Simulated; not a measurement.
Theory: DFT PBE, scalar-relativistic, plane waves, PAW. All cells share a 420 eV cutoff and Γ-centred k meshes spaced at most about 0.3 Å⁻¹ (about 0.25 or finer for metals, 2π included). No spin polarisation.

Each guess is relaxed in cell and atoms at zero pressure, on a coarse mesh first where it starts far from rest and then on a converged one. The steps can't lower the symmetry of the start, but it can rise. Energies are static (0 K, no zero-point motion).

Two unrelaxed guesses for Si2Br3:

A.

```yaml
crystal:
  lattice:
    - [4.52678, 0.00000, 0.00000]
    - [-2.26339, 3.92030, 0.00000]
    - [0.00000, 0.00000, 8.03971]
  atoms:
    - { symbol: Si, position: [0.33333, 0.66667, 0.43266] }
    - { symbol: Si, position: [0.66667, 0.33333, 0.56734] }
    - { symbol: Br, position: [0.50000, 0.00000, 0.00000] }
    - { symbol: Br, position: [0.00000, 0.50000, 0.00000] }
    - { symbol: Br, position: [0.50000, 0.50000, 0.00000] }
```

B.

```yaml
crystal:
  lattice:
    - [4.90558, 0.00000, 0.00000]
    - [-2.45279, 4.24835, 0.00000]
    - [0.00000, 0.00000, 6.02387]
  atoms:
    - { symbol: Si, position: [0.66667, 0.33333, 0.50000] }
    - { symbol: Si, position: [0.33333, 0.66667, 0.00000] }
    - { symbol: Br, position: [0.00000, 0.00000, 0.74540] }
    - { symbol: Br, position: [0.00000, 0.00000, 0.25460] }
    - { symbol: Br, position: [0.66667, 0.33333, 0.00000] }
```

Problem. Which guess leads to the lower structure, and by how much?

Solution. A ends lower, by 242 meV/atom. A: P-3m1 at 28.5 Å³/atom → P6/mmm at 35.8 Å³/atom; B: P-6m2 at 25.1 Å³/atom → P-6m2 at 31.0 Å³/atom. Counting Br atoms around Si (those within 1.25 times the shortest such distance or 1.15 times the sum of covalent radii, 1.27 where that leaves under three; the shortest distance is added where it exceeds 1.18 times the sum of covalent radii; a slash parts the counts of unlike sites), the end of A has Si 6 from 2.8 Å and the end of B has Si 3/6 from 3.0 Å. End of A. Conventional cell: a = 7.610 Å, c = 3.567 Å. Around Si lie 6 Br at 2.83 Å; Br has 4 Si at 2.83 Å. End of B. Conventional cell: a = 4.365 Å, c = 9.404 Å. Around Si on its first site lie 6 Br at 3.01 Å; Si on its second site has 3 Br at 2.52 Å; around Br on a site of symmetry 3m lie 3 Si at 3.01 Å and 1 Br at 3.30 Å; 1 more site not described.

Ends held by symmetry can be saddle points. Neither end is the lowest form computed: that has the corundum type, space group R-3c (No. 167) and lies 68 meV/atom below the better end. Even the lowest of the cells shown lies +0.13 eV/atom against the elements. No dispersion correction is applied, so the spacing and binding between layers, chains or molecules are poorly described (P-6m2), and this can change margins and order among such cells. In P6/mmm, P-6m2 an odd number of electrons in the primitive cell allows no gap without spin; a larger cell or a magnetic state could open one. Some structure types and database cells were kept out of the candidates from the start, so a known form may be missing.
